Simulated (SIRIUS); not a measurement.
# SiS2 (P1) in SIRIUS: single point with PBE

Aim: the single point of SiS2 with PBE.

Program: SIRIUS 7.10.0. These are calculated values, not measurements. Logs are shortened: lines on timing, memory, paths and dates and some standing lists are left out, and cuts for length are marked. The log counts tension as positive stress, the text compression.

### Step 1. The cell of the first run

The typed cell holds 3 atoms: a = 4.435 Å, b = 4.435 Å, c = 4.915 Å, α = 90.00°, β = 90.00°, γ = 120.00°.

The cell was built by a generator and needn't be a form met in nature.

### Step 2. Single point, PBE (atoms moved at random, drawn with an rms of 0.05 Å)

Input file sirius.json:

```json
{
  "control": {
    "processing_unit": "cpu",
    "verbosity": 2,
    "num_bands_to_print": 15,
    "print_forces": true,
    "print_stress": true
  },
  "parameters": {
    "electronic_structure_method": "pseudopotential",
    "xc_functionals": ["XC_GGA_X_PBE", "XC_GGA_C_PBE"],
    "gk_cutoff": 7.3,
    "pw_cutoff": 14.6,
    "ngridk": [7, 7, 6],
    "shiftk": [0, 0, 0],
    "smearing": "fermi_dirac",
    "smearing_width": 0.0018374661,
    "num_bands": 15,
    "num_mag_dims": 0,
    "num_dft_iter": 100,
    "energy_tol": 1e-08,
    "density_tol": 1e-06
  },
  "iterative_solver": {
    "type": "davidson",
    "min_tolerance": 1e-09,
    "tolerance_scale": [0.1, 0.25]
  },
  "mixer": {
    "type": "anderson",
    "beta": 0.7,
    "max_history": 8
  },
  "settings": {
    "tol_ne": 1e-10,
    "pseudo_grid_cutoff": 6.5
  },
  "unit_cell": {
    "lattice_vectors": [
      [8.381186110475, 0.0, 0.0],
      [-4.190593045789, 7.258320087983, 0.0],
      [0.0, 0.0, 9.288883985786]
    ],
    "atom_coordinate_units": "lattice",
    "atom_types": ["Si", "S"],
    "atom_files": {
      "Si": "Si.json",
      "S": "S.json"
    },
    "atoms": {
      "Si": [
        [0.004219, 0.001956, 0.177689]
      ],
      "S": [
        [0.653004, 0.326125, 0.571759],
        [0.658321, 0.325423, 0.054883]
      ]
    }
  }
}
```

Potentials or basis: PseudoDojo 0.4.1 PBE standard (scalar relativistic).

Started as:

```sh
$ upf_to_json Si.upf
$ upf_to_json S.upf
$ OMP_NUM_THREADS=1 sirius.scf --input=sirius.json --output=out.json --task=0
```

What it wrote:

```text
[info] SIRIUS version : 7.10.0
[info] number of MPI ranks           : 1
[info] MPI grid                      : 1 1
[info] maximum number of OMP threads : 1
[fft] FFT context for density and potential
[fft] =====================================
[fft]   comm size                             : 1
[fft]   plane wave cutoff                     : 14.6
[fft]   grid size                             : 45 45 48   total : 97200
[fft]   grid limits                           : -22 22   -22 22   -23 24
[fft]   number of G-vectors within the cutoff : 14875
[fft]   local number of G-vectors             : 14875
[fft]   number of G-shells                    : 1524
[fft] FFT context for coarse grid
[fft] =====================================
[fft]   comm size                             : 1
[fft]   plane wave cutoff                     : 14.6
[fft]   grid size                             : 45 45 48   total : 97200
[fft]   grid limits                           : -22 22   -22 22   -23 24
[fft]   number of G-vectors within the cutoff : 14875
[fft]   local number of G-vectors             : 14875
[fft]   number of G-shells                    : 1524
[unit cell] lattice vectors
[unit cell]   a1 :       8.3811861105      0.0000000000      0.0000000000
[unit cell]   a2 :      -4.1905930458      7.2583200880      0.0000000000
[unit cell]   a3 :       0.0000000000      0.0000000000      9.2888839858
[unit cell] reciprocal lattice vectors
[unit cell]   b1 :       0.7496773397      0.4328264128     -0.0000000000
[unit cell]   b2 :       0.0000000000      0.8656528275      0.0000000000
[unit cell]   b3 :       0.0000000000     -0.0000000000      0.6764198279
[unit cell] unit cell volume :       565.07375884 [a.u.^3]
[unit cell] 1/sqrt(omega)    :         0.04206757
[unit cell] MT volume        :         0.00000000 ( 0.00%)
[unit cell] IT volume        :       565.07375884 (100.00%)
[unit cell] number of atom types : 2
[unit cell] type id : 0 symbol : Si mt_radius :  15.090000 num_atoms : 1
[unit cell] type id : 1 symbol :  S mt_radius :  11.450000 num_atoms : 2
[unit cell] total number of atoms : 3
[unit cell] number of symmetry classes : 3
[unit cell] number of PAW atoms : 0
[unit cell] atom id  type id  class id             position                      vector_field
[unit cell] ------------------------------------------------------------------------------------------
[unit cell]      0        0        0      0.00422   0.00196   0.17769      0.00000   0.00000   0.00000
[unit cell]      1        1        1      0.65300   0.32612   0.57176      0.00000   0.00000   0.00000
[unit cell]      2        1        2      0.65832   0.32542   0.05488      0.00000   0.00000   0.00000
[unit cell] atom id         position (Cartesian, a.u.)
[unit cell] ---------------------------------------------
[unit cell]      0       0.027163    0.014197    1.650533
[unit cell]      1       4.106291    2.367120    5.311003
[unit cell]      2       4.153795    2.362024    0.509802
[unit cell] class id : 0 atom id : 0
[unit cell] class id : 1 atom id : 1
[unit cell] class id : 2 atom id : 2
[unit cell] minimum bond length:     4.487937
[unit cell] total number of pseudo wave-functions: 12
[sym] space group number   : 1
[sym] international symbol : P1
[sym] Hall symbol          : P 1
[sym] space group transformation matrix :
[sym]   0.0000 -1.0000  0.0000
[sym]  -1.0000  0.0000  0.0000
[sym]   0.0000  0.0000 -1.0000
[sym] space group origin shift :
[sym]   0.0000  0.0000  0.0000
[sym] number of space group operations  : 1
[sym] number of magnetic group operations : 1
[sym] metric tensor error: 0.0000e+00
[sym] rotation matrix error: 3.3307e-16
[sym] symmetry operations
[... list of symmetry operations ...]
[atom type] label          : Si
[atom type] --------------------------------------------------------------------------------
[... 207 lines left out ...]
[find] Free energy (E-TS)             :     -26.23526066 (Ha),     -52.47052132 (Ry)
[find] band gap (eV)                  :       0.00000000
[find] Efermi                         :       0.09826963
[find] iteration : 3, RMS : 7.984191732814e-04, energy difference : -2.164865366183e-03
[find] Hartree energy of density residual : 8.082369978412e-04
[find] | SCF iteration   4 out of 100|
[diagonalize] iterative solver tolerance (occupied, empty): 8.26672e-06 8.26672e-06
[... 47 lines left out ...]
[find] Free energy (E-TS)             :     -26.23578372 (Ha),     -52.47156743 (Ry)
[find] band gap (eV)                  :       0.00000000
[find] Efermi                         :       0.09912153
[find] iteration : 9, RMS : 8.127789004013e-07, energy difference : -5.899243404883e-08
[find] Hartree energy of density residual : 1.135520474207e-09
[find] | SCF iteration  10 out of 100|
[diagonalize] iterative solver tolerance (occupied, empty): 2.01824e-09 2.01824e-09
[diagonalize] average number of iterations: 3.30405
[find] Total energy                   :     -26.23534338 (Ha),     -52.47068676 (Ry)
[find] Free energy (E-TS)             :     -26.23578372 (Ha),     -52.47156744 (Ry)
[find] band gap (eV)                  :       0.00000000
[find] Efermi                         :       0.09912614
[find] iteration : 10, RMS : 1.367846643358e-07, energy difference : -3.631298994833e-08
[find] Hartree energy of density residual : 5.701859261329e-12
[find] bands are converged : true
[find] iterative solver converged : true
[find] +------------------------------+
[find] | SCF iteration  11 out of 100|
[find] +------------------------------+
[diagonalize] iterative solver tolerance (occupied, empty): 1e-09 1e-09
[diagonalize] average number of iterations: 2.08784
[diagonalize] Lowest band energies
[diagonalize] ik:    0   -0.419460   -0.266903   -0.136027   -0.056582   -0.034027   -0.025715    0.106177    0.107936    0.163822    0.172295    0.174594    0.292404    0.320237    0.358977    0.365256
[diagonalize] ik:    1   -0.417412   -0.265686   -0.139367   -0.089461   -0.030688    0.003678    0.094647    0.106716    0.161020    0.177125    0.183909    0.293391    0.332482    0.355264    0.359666
[diagonalize] ik:    2   -0.412535   -0.262701   -0.156208   -0.107660   -0.040037    0.034041    0.074459    0.103844    0.156300    0.196152    0.209014    0.294964    0.335170    0.355109    0.378495
[diagonalize] ik:    3   -0.408303   -0.259925   -0.174023   -0.109317   -0.046522    0.041160    0.061628    0.101447    0.153872    0.227267    0.235895    0.295828    0.337721    0.366490    0.370065
[diagonalize] ik:    4   -0.417503   -0.265728   -0.138633   -0.086245   -0.037146    0.005442    0.096682    0.105207    0.156472    0.179461    0.186607    0.293354    0.332532    0.354468    0.360205
[diagonalize] ...
[diagonalize] ik:  143   -0.379314   -0.330466   -0.165793   -0.058118    0.006996    0.039992    0.051974    0.089803    0.112339    0.189566    0.195428    0.281178    0.343522    0.385930    0.439864
[diagonalize] ik:  144   -0.379819   -0.330791   -0.165848   -0.048108    0.003616    0.046789    0.051316    0.086042    0.092697    0.183754    0.216039    0.277177    0.355201    0.371388    0.445974
[diagonalize] ik:  145   -0.381165   -0.331562   -0.161746   -0.036227    0.002723    0.043173    0.058183    0.071675    0.088865    0.178020    0.223076    0.263864    0.353966    0.394114    0.438583
[diagonalize] ik:  146   -0.382346   -0.332197   -0.154624   -0.044949    0.009241    0.047137    0.052227    0.083228    0.090245    0.180692    0.191563    0.264386    0.353029    0.395965    0.435589
[diagonalize] ik:  147   -0.382440   -0.332212   -0.153647   -0.045833    0.009145    0.047843    0.051771    0.082189    0.090136    0.180667    0.191711    0.264632    0.353364    0.396534    0.435595
[find] Charges and magnetic moments
[find] --------------------------------------------------------------------------------
[find] total charge          : 16.000000
[find] Energy
[find] --------------------------------------------------------------------------------
[find] valence_eval_sum               :      -1.52591471
[find] <rho|V^{XC}>                   :      -7.38069060
[find] <rho|E^{XC}>                   :      -7.65820409
[find] <mag|B^{XC}>                   :       0.00000000
[find] <rho|V^{H}>                    :       9.16961540
[find] one-electron contribution      :      -3.31483952 (Ha),      -6.62967904 (Ry)
[find] hartree contribution           :       4.58480770
[find] xc contribution                :      -7.65820409
[find] ewald contribution             :     -19.84710889
[find] PAW contribution               :       0.00000000
[find] smearing (-TS)                 :      -0.00044034
[find] SCF correction                 :       0.00000141
[find] Total energy                   :     -26.23534338 (Ha),     -52.47068676 (Ry)
[find] Free energy (E-TS)             :     -26.23578372 (Ha),     -52.47156744 (Ry)
[find] band gap (eV)                  :       0.00000000
[find] Efermi                         :       0.09912610
[find] iteration : 11, RMS : 6.452739582226e-08, energy difference : -4.423270638654e-10
[find] Hartree energy of density residual : 2.454492717581e-12
[find] bands are converged : true
[find] iterative solver converged : true
[find] converged after 12 SCF iterations!
[find] Charges and magnetic moments
[find] --------------------------------------------------------------------------------
[find] total charge          : 16.000000
[find] Energy
[find] --------------------------------------------------------------------------------
[find] valence_eval_sum               :      -1.52591471
[find] <rho|V^{XC}>                   :      -7.38069060
[find] <rho|E^{XC}>                   :      -7.65820409
[find] <mag|B^{XC}>                   :       0.00000000
[find] <rho|V^{H}>                    :       9.16961540
[find] one-electron contribution      :      -3.31483952 (Ha),      -6.62967904 (Ry)
[find] hartree contribution           :       4.58480770
[find] xc contribution                :      -7.65820409
[find] ewald contribution             :     -19.84710889
[find] PAW contribution               :       0.00000000
[find] smearing (-TS)                 :      -0.00044034
[find] SCF correction                 :       0.00000141
[find] Total energy                   :     -26.23534338 (Ha),     -52.47068676 (Ry)
[find] Free energy (E-TS)             :     -26.23578372 (Ha),     -52.47156744 (Ry)
[find] band gap (eV)                  :       0.00000000
[find] Efermi                         :       0.09912610
[ground_state] === stress tensor components [kbar] ===
[ground_state] === stress_kin ===
[ground_state] -3121.670274    9.406796    2.971928
[ground_state]     9.406796-3137.828054    0.872058
[ground_state]     2.971928    0.872058-2893.826957
[ground_state] === stress_har ===
[ground_state]  -295.409999  -30.295804   -2.581383
[ground_state]   -30.295804 -243.052446    0.727798
[ground_state]    -2.581383    0.727798-1848.653923
[ground_state] === stress_ewald ===
[ground_state]  4378.816036  -95.628348   -5.145626
[ground_state]   -95.628348 4554.305661    7.519256
[ground_state]    -5.145626    7.519256 1400.432421
[ground_state] === stress_vloc ===
[ground_state]   620.931728  120.308006    6.034324
[ground_state]   120.308006  402.732634   -8.324449
[ground_state]     6.034324   -8.324449 4820.079844
[ground_state] === stress_xc ===
[ground_state]  -104.905739   -0.450270   -0.089858
[ground_state]    -0.450270 -104.053891    0.011157
[ground_state]    -0.089858    0.011157 -113.346464
[ground_state] === stress_core ===
[ground_state]  1187.163970   -0.026974   -0.119711
[ground_state]    -0.026974 1187.154460   -0.077874
[ground_state]    -0.119711   -0.077874 1177.342127
[ground_state] === stress_nonloc ===
[ground_state] -2601.851258    0.337534    1.177921
[ground_state]     0.337534-2601.882973    0.749814
[ground_state]     1.177921    0.749814-2492.875463
[ground_state] === stress_us_nl ===
[ground_state] -2601.851258    0.337534    1.177921
[ground_state]     0.337534-2601.882973    0.749814
[ground_state]     1.177921    0.749814-2492.875463
[ground_state] === stress_total ===
[ground_state]    63.074464    3.650941    2.247594
[ground_state]     3.650941   57.375391    1.477760
[ground_state]     2.247594    1.477760   49.151584
[ground_state] ==== total Forces in Ha/bohr =====
[ground_state] atom:    0, force:       0.0008430      0.0002399      0.0175832
[ground_state] atom:    1, force:      -0.0007442     -0.0005839     -0.0093877
[ground_state] atom:    2, force:      -0.0000991      0.0003443     -0.0081958
[ground_state] ==== ultrasoft contribution from Qij =====
[ground_state] atom:    0, force:       0.0000000      0.0000000      0.0000000
[ground_state] atom:    1, force:       0.0000000      0.0000000      0.0000000
[ground_state] atom:    2, force:       0.0000000      0.0000000      0.0000000
[ground_state] ==== non-local contribution from Beta-projector =====
[ground_state] atom:    0, force:       0.0067306      0.0065756     -0.0039952
[ground_state] atom:    1, force:      -0.0031483     -0.0033570      0.0250202
[ground_state] atom:    2, force:      -0.0049740     -0.0036084     -0.0303082
[ground_state] ==== contribution from local potential =====
[ground_state] atom:    0, force:       0.0365912      0.0312052     -0.0794122
[ground_state] atom:    1, force:       0.0063856     -0.0081892     -0.0970083
[ground_state] atom:    2, force:      -0.0415675     -0.0225574      0.1851948
[ground_state] ==== contribution from core density =====
[ground_state] atom:    0, force:      -0.0003395     -0.0003344      0.0000861
[ground_state] atom:    1, force:       0.0001518      0.0001536     -0.0011481
[ground_state] atom:    2, force:       0.0001700      0.0001126      0.0015706
[ground_state] ==== Ewald forces from ions =====
[ground_state] atom:    0, force:      -0.0421393     -0.0372065      0.1009048
[ground_state] atom:    1, force:      -0.0041333      0.0108088      0.0637484
[ground_state] atom:    2, force:       0.0462726      0.0263977     -0.1646531
[~DFT_ground_state] local op. applied: 74419
[~DFT_ground_state] evp. work count: 21700.6
[~DFT_ground_state] number of iterative solver steps: 8112
```

Run time: 4 min. Hardware: 1 thread of Arm Neoverse V2, shared host; peak memory 1.2 GiB.

What came out:

| Property | Result |
| --- | --- |
| Free energy | -713.9120 eV |
| Pressure | -5.7 GPa |
| Largest force | 0.905 eV/Å |
| Band gap on the k mesh | none (metal or under the smearing width) |

Forces in eV/Å, atoms in the order of the input:
```
Si   0.043  0.012  0.904
S   -0.038 -0.030 -0.483
S   -0.005  0.018 -0.421
```
